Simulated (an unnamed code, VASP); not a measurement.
**Two plane-wave programs on TiO**

Contents of POSCAR:

```
TiO
1.0
    2.7083400800      0.0000000000      0.0000000000
    0.0000000000      2.7083400800      0.0000000000
    0.0000000000      0.0000000000      2.7083400800
Ti O
1 1
Direct
    0.0000000000      0.0000000000      0.0000000000
    0.5000000000      0.5000000000      0.5000000000
```

INCAR.step1

```
SYSTEM = TiO
PREC     = Accurate       ! precision mode
ENCUT    = 520            ! plane-wave cutoff, eV
EDIFF    = 1E-5           ! SCF threshold, eV
ISMEAR   = -1             ! smearing method
SIGMA    = 0.05           ! smearing width, eV
LREAL    = .False.        ! projectors in reciprocal space
LASPH    = .True.         ! aspherical terms in the spheres
NELM     = 80             ! most SCF steps
ALGO     = Normal         ! electronic algorithm
ISIF     = 2              ! what is computed and relaxed
LWAVE    = .True.         ! write WAVECAR
LCHARG   = .False.        ! write CHGCAR
NBANDS   = 16             ! bands
GGA      = PE             ! functional
```

INCAR.step2

```
SYSTEM = TiO
PREC     = Accurate       ! precision mode
ENCUT    = 520            ! plane-wave cutoff, eV
EDIFF    = 1E-7           ! SCF threshold, eV
ISMEAR   = -1             ! smearing method
SIGMA    = 0.05           ! smearing width, eV
LREAL    = .False.        ! projectors in reciprocal space
LASPH    = .True.         ! aspherical terms in the spheres
NELM     = 80             ! most SCF steps
ALGO     = Normal         ! electronic algorithm
ISIF     = 2              ! what is computed and relaxed
LWAVE    = .False.        ! write WAVECAR
LCHARG   = .False.        ! write CHGCAR
GGA      = PE             ! functional
LHFCALC  = .True.         ! exact exchange
HFSCREEN = 0.6            ! screening, 1/A
AEXX     = 0.25           ! exact-exchange fraction
PRECFOCK = Fast         
NBANDS   = 16             ! bands
ISTART   = 1
```

Contents of KPOINTS:

```
regular mesh
0
Gamma
  5 5 5
  0 0 0
```

File input.yaml:

```yaml
crystal:
  lattice:
    - [2.70834008, 0.0, 0.0]
    - [0.0, 2.70834008, 0.0]
    - [0.0, 0.0, 2.70834008]
  atoms:
    - { symbol: Ti, position: [0.0, 0.0, 0.0] }
    - { symbol: O, position: [0.5, 0.5, 0.5] }
hamiltonian:
  xc: { exchange: pbe, correlation: pbe, exx: { coeff: 0.25, omega: 0.6 } }
  pseudopotentials: { kind: paw }
kpoints:
  mp_grid: { grid: [5, 5, 5] }
scf:
  occupations: { method: fermi_dirac, width: 0.05 }
output:
  forces: true
  stress: true
  eigenvalues: true
  write_density: true
  write_potential: true
  elf: true
  volumetric_format: npy
```

The cell comes from a database or a generator and needn't be the stable form of this composition.

Alike in both runs: task single point; functional HSE(alpha, omega); k mesh 5 × 5 × 5; occupations fermi-dirac, width 0.05 eV; no spin polarisation.

```csv
,VASP,unnamed code
version,VASP 6.6.1,unnamed code
potentials or method,"VASP PAW PBE potentials, release 64 (Ti_sv, O)",unnamed-code PAW
plane-wave cutoff (eV),520,420
valence electrons in the cell,18,18
```

|  | VASP | unnamed code | unnamed code less VASP |
| --- | --- | --- | --- |
| gap on the k mesh at the Fermi level (eV) | none | none | - |
| pressure (GPa) | -17.9 | -18.3 | -0.41 |

A gap of «none» marks a metal or a gap that the smearing closes. With one functional, cell and mesh, what is left measures potentials, basis and numerics.

Caveats: the k mesh is coarse (spacing up to 0.46 Å⁻¹), so the values aren't converged, least of all with exact exchange; the PAW data sets were made with another functional, which shifts forces and pressure a little (VASP); the pressure holds a Pulay correction of +0.5 GPa for the finite cutoff (unnamed code); the PAW data sets come from PBE, with cores solved anew for the run's functional, which leaves a small shift of forces and pressure (unnamed code); the thresholds are loose for stress (unnamed code).

Cost of the runs:

|  | VASP | unnamed code |
| --- | --- | --- |
| wall time | not given | 15 s |
| run on | 1 core | 1 thread |
| processor | Intel Xeon 6975P-C (Granite Rapids) | Intel Xeon at 2.3 GHz |
| launch command | `mpirun -np 1 vasp_std > vasp.out` | `dft run input.yaml --threads 1 --pin off --max-ram 3584MiB --backend cpu --events-out ev --progress --plain --runs-dir out` |

Each time is that of a single run on a host shared with other jobs, which can slow it. A run may also have computed things that aren't shown. The unnamed code was a development build. These times show the scale of the cost.
